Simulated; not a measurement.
A run of the program:

input.yaml

```yaml
crystal:
  lattice:
    - [1.82687, -2.42817, 0.0]
    - [1.82687, 2.42817, 0.0]
    - [0.0, 0.0, 3.54223]
  atoms:
    - { symbol: Ti, position: [0.0, 0.0, 0.0] }
    - { symbol: As, position: [0.5, 0.5, 0.5] }
kpoints:
  mp_grid: { grid: [9, 9, 8] }
scf:
  occupations: { method: fermi_dirac, width: 0.05 }
hamiltonian:
  xc: pbesol
  pseudopotentials: { kind: all_electron, datasets: crystal }
output: {}
phonons:
  method: fd
  supercell: [1, 1, 1]
```

Potentials or basis: all-electron PAW datasets made for the crystal.

Launch:

```sh
$ dft run input.yaml --threads 1 --pin off --max-ram 3072MiB --backend cpu --events-out ev --progress --plain --runs-dir out
```

Hardware: 1 thread of Arm Neoverse V2, on a shared host.

Q: How long does it take, and how much memory?

A: It took 86 s on 1 thread of Arm Neoverse V2, with other jobs on the host, peak memory 0.7 GiB. Counts: scf iterations 42, plane waves 409, k points 125, bands 20.
